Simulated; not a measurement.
Li3As, BiF3 type, relaxed with r2SCAN. It is cubic, Fm-3m (No. 225); a = 6.108 Å in the conventional setting, 14.24 Å³ an atom. Li is surrounded by 4 Li at 2.64 Å and 4 As at 2.64 Å; Li is surrounded by 8 Li at 2.64 Å and 6 As at 3.05 Å; As is surrounded by 14 Li at 2.64–3.05 Å.

The axes x, y and z are those of this cell:
```
CELL_PARAMETERS angstrom
0.00000 3.05386 3.05386
3.05386 0.00000 3.05386
3.05386 3.05386 0.00000
ATOMIC_POSITIONS crystal
Li 0.25000 0.25000 0.25000
Li 0.75000 0.75000 0.75000
Li 0.50000 0.50000 0.50000
As 0.00000 0.00000 0.00000
```

Unstrained: With PBE the valence top lies at Γ–K (0.18 of the way from Γ) and the conduction bottom at X, 1.178 eV higher; the smallest vertical gap, at Γ, is 2.403 eV. The r2SCAN gap is indirect, 1.636 eV (Γ–K (0.18 of the way from Γ) to X), below the direct gap of 3.098 eV at Γ. HSE06 gives an indirect gap of 1.771 eV, from Γ–K (0.18 of the way from Γ) to X; the least direct gap is 3.222 eV at Γ. Meshes: PBE 8×8×8, r2SCAN 8×8×8, HSE06 6×6×6. Strains are changes of length per length. After each strain the atoms were relaxed again with r2SCAN in this cell and within any symmetry left, so distortions that break it or need a larger cell weren't tested; points keep the names that they have in the unstrained zone. No spin polarisation. The prototype was imposed, so other structures may be more stable.

Q: Estimate what uniaxial +2.0 % along x, other directions held does to the gap.

A: PBE: the gap goes from 1.178 to 1.123 eV (-0.055 eV); the edges go from Γ–K (0.18) → X to Γ–K (0.22) → X. r2SCAN: the gap goes from 1.636 to 1.578 eV (-0.058 eV); the edges go from Γ–K (0.18) → X to Γ–K (0.22) → X. HSE06: the gap goes from 1.771 to 1.709 eV (-0.062 eV); the edges go from Γ–K (0.18) → X to Γ–K (0.22) → X. The r2SCAN energy rises by 1.0 meV an atom.

Q: Estimate what isotropic -0.5 % on every length does to the gap.

A: PBE: the gap goes from 1.178 to 1.194 eV (+0.016 eV). r2SCAN: the gap goes from 1.636 to 1.652 eV (+0.016 eV). HSE06: the gap goes from 1.771 to 1.790 eV (+0.019 eV). The r2SCAN energy rises by 0.4 meV an atom.

Q: Estimate what uniaxial -3.0 % along [111], other directions held does to the gap.

A: PBE: the gap goes from 1.178 to 1.112 eV (-0.066 eV); the edges go from Γ–K (0.18) → X to Γ → X. r2SCAN: the gap goes from 1.636 to 1.562 eV (-0.074 eV); the edges go from Γ–K (0.18) → X to Γ → X. HSE06: the gap goes from 1.771 to 1.713 eV (-0.058 eV); the edges go from Γ–K (0.18) → X to Γ → X. The r2SCAN energy rises by 5.4 meV an atom.

Q: Apply isotropic +2.5 % on every length. How far does the gap move, against the unstrained cell?

A: PBE: the gap goes from 1.178 to 1.103 eV (-0.075 eV). r2SCAN: the gap goes from 1.636 to 1.557 eV (-0.079 eV). HSE06: the gap goes from 1.771 to 1.676 eV (-0.095 eV). The r2SCAN energy rises by 9.5 meV an atom.

Spin-orbit coupling is left out.

Where an edge lies off the special points, it is a point of the mesh or the k point where a search put PBE's edge or least direct gap, reused for the other functionals, whose own edges may lie a little apart.

The meshes of the hybrids are coarse, so their gaps aren't converged to the digits shown.

Wall times with 4 atoms in the input: PBE single point (5 runs), 1.2 to 2.6 s each; r2SCAN single point (5 runs), 2.1 to 3.9 s each; HSE06 single point (5 runs), 73 to 82 s each. They ran on 4 threads of AMD EPYC 7R43 (Zen 3). Launch command: `dft run input.yaml --threads 4 --pin off --max-ram 4608MiB --backend cpu --events-out ev --progress --plain --runs-dir out`. This isn't a like-for-like benchmark. The hosts were shared, so the times are rough. The program was a development build.
